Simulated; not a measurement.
Energy ranking of Si4IrPt structures

Method: DFT PBE, scalar-relativistic, plane waves, PAW. All cells share a 420 eV cutoff and Γ-centred k meshes spaced at most about 0.3 Å⁻¹ (about 0.25 or finer for metals, 2π included). No spin polarisation.

Energies over the elements count from the elements' standard structures at the same level, with no fitted energy shifts.

These are static total energies at zero pressure. Larger cells and other orderings weren't all tried, so the list isn't exhaustive. These runs have no spin–orbit coupling, which can matter for Ir and Pt.

Invented guesses were relaxed alike, and ends that match in structure were merged. ΔE counts from the first row. Coordination counts Si atoms around Ir and Pt (those within 1.25 times the shortest such distance or 1.15 times the sum of covalent radii). The ends were matched against large subsets of the Crystallography Open Database and the Materials Project, so a missing match doesn't prove that a structure is unreported.

```tsv
#	reached from	type and space group	atoms	Å³/atom	coordination	ΔE (meV/atom)	gap on mesh (eV)	in databases
1	a relaxed cell, shaken at random and relaxed again	Cc (No. 9)	12	16.4	Ir 7, Pt 7	0	0.00	no match
2	B4OsW type (P-6m2)	P-6m2 (No. 187)	6	16.1	Ir 8, Pt 8	153	0.00	no match
3	TiVB4 type (P6/mmm)	P6/mmm (No. 191)	6	14.6	Ir 12, Pt 12	695	0.00	no match
4	TbCdNi4 type (F-43m)	F-43m (No. 216)	6	14.3	Ir 12, Pt 12	795	0.00	no match
5	random cell	P6/mmm (No. 191)	6	25.2	Ir 8, Pt 2	1016	0.00	no match
```

The lowest: Space group Cc (No. 9), monoclinic, a = 6.710 Å, b = 4.052 Å, c = 14.712 Å, β = 99.6°. Si on its first site is surrounded by 1 Si at 2.31 Å, 2 Si at 2.47–2.48 Å, 2 Pt at 2.52–2.53 Å, 1 Ir at 2.58 Å and 1 Si at 2.75 Å; around Si on its second site lie 1 Si at 2.31 Å, 2 Si at 2.47–2.48 Å, 2 Ir at 2.48 Å, 1 Pt at 2.61 Å and 1 Si at 2.67 Å; Si on its third site has 3 Ir at 2.41–2.50 Å, 1 Pt at 2.47 Å and 4 Si at 2.67–2.79 Å; Ir is surrounded by 7 Si at 2.41–2.58 Å; Pt has 7 Si at 2.47–2.61 Å; 1 more site not described. Its energy over the elements is −0.35 eV/atom. It lies below the elements, which doesn't yet make it stable against other compounds or structures. An observed structure of this formula, if there is one, may be missing.

```yaml
crystal:
  lattice:
    - [3.35522, -2.02579, 0.00000]
    - [3.35522, 2.02579, 0.00000]
    - [-2.46079, 0.00000, 14.50483]
  atoms:
    - { symbol: Si, position: [0.97469, 0.03028, 0.35050] }
    - { symbol: Si, position: [0.03028, 0.97469, 0.85050] }
    - { symbol: Si, position: [0.66909, 0.67634, 0.40392] }
    - { symbol: Si, position: [0.67634, 0.66909, 0.90392] }
    - { symbol: Si, position: [0.41217, 0.88429, 0.07099] }
    - { symbol: Si, position: [0.88429, 0.41217, 0.57099] }
    - { symbol: Si, position: [0.77376, 0.25867, 0.17461] }
    - { symbol: Si, position: [0.25867, 0.77376, 0.67461] }
    - { symbol: Ir, position: [0.74581, 0.19277, 0.00869] }
    - { symbol: Ir, position: [0.19277, 0.74581, 0.50869] }
    - { symbol: Pt, position: [0.45696, 0.93878, 0.24106] }
    - { symbol: Pt, position: [0.93878, 0.45696, 0.74106] }
```

The second: Space group P-6m2 (No. 187), hexagonal, a = 3.886 Å, c = 7.407 Å. Si on its first site has 1 Ir at 2.46 Å, 4 Si at 2.49–2.57 Å and 3 Pt at 2.57 Å; Si on its second site is surrounded by 1 Si at 2.41 Å, 1 Pt at 2.50 Å, 3 Ir at 2.55 Å and 3 Si at 2.57 Å; around Ir lie 8 Si at 2.46–2.55 Å; Pt is surrounded by 8 Si at 2.50–2.57 Å. Counting Si atoms around Ir and Pt, the first has Ir 7, Pt 7 and the second has Ir 8, Pt 8. The first holds Si–Si nets (shortest 2.31 Å); the second holds Si–Si bonds in all directions (shortest 2.41 Å). Shaken at random and relaxed again, row 2 falls into row 1, 153 meV/atom lower, so it is a saddle point or a shallow minimum. Cells without such a test can be saddle points.

```yaml
crystal:
  lattice:
    - [3.88628, 0.00000, 0.00000]
    - [-1.94314, 3.36562, 0.00000]
    - [0.00000, 0.00000, 7.40743]
  atoms:
    - { symbol: Si, position: [0.00000, 0.00000, 0.66836] }
    - { symbol: Si, position: [0.66667, 0.33333, 0.83731] }
    - { symbol: Si, position: [0.66667, 0.33333, 0.16269] }
    - { symbol: Si, position: [0.00000, 0.00000, 0.33164] }
    - { symbol: Ir, position: [0.00000, 0.00000, 0.00000] }
    - { symbol: Pt, position: [0.66667, 0.33333, 0.50000] }
```

Some structure types and database cells were kept out of the candidates from the start, so a known form may be missing.
